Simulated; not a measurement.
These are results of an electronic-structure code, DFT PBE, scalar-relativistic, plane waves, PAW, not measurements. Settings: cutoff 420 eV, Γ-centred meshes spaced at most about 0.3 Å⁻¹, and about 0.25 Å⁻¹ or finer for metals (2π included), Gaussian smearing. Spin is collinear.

These are static total energies at zero pressure.

Two forms of SrAlO4 were relaxed alike.

A. (parallel moments up to 0.3 μB)

Space group C2/m (No. 12). a = 6.524 Å, b = 4.093 Å, c = 6.301 Å, α = 90.00°, β = 110.63°, γ = 90.00°
```json
{"atom": "Sr", "site": "2c", "symmetry": "2/m", "x": "0.0000", "y": "0.0000", "z": "0.5000"}
{"atom": "Al", "site": "2b", "symmetry": "2/m", "x": "0.0000", "y": "0.5000", "z": "0.0000"}
{"atom": "O", "site": "4i", "symmetry": "m", "x": "0.0981", "y": "0.5000", "z": "0.3092"}
{"atom": "O", "site": "4e", "symmetry": "-1", "x": "0.2500", "y": "0.7500", "z": "0.0000"}
```

B. (parallel moments up to 0.4 μB)

Space group P2/c (No. 13). a = 4.639 Å, b = 6.167 Å, c = 6.010 Å, α = 90.00°, β = 92.04°, γ = 90.00°
```csv
atom,site,symmetry,x,y,z
Sr,2f,2,0.5000,0.2719,0.7500
Al,2e,2,0.0000,0.2372,0.2500
O,4g,1,0.8635,0.0586,0.4637
O,4g,1,0.7103,0.3832,0.1335
```

Problem. Which would you expect to be lower, and how large is the difference?

Solution. B is lower, by 154 meV/atom. A has space group C2/m (No. 12), 13.1 Å³/atom and no gap on its mesh; B has space group P2/c (No. 13), 14.3 Å³/atom and a gap of 0.52 eV. Counting O atoms around Al and Sr (those within 1.25 times the shortest such distance or 1.15 times the sum of covalent radii, 1.27 where that leaves under three), A has Sr 6, Al 6 and B has Sr 8, Al 4. B holds O–O pairs (shortest 1.51 Å, as in peroxide); in A the shortest O–O distance is 2.05 Å. The lower one is the more open, so pressure narrows the difference. Both come from invented guesses.

Kohn–Sham gaps at this level usually fall short of measured ones. Another magnetic order may lie lower. Cells relaxed within their symmetry can be saddle points.
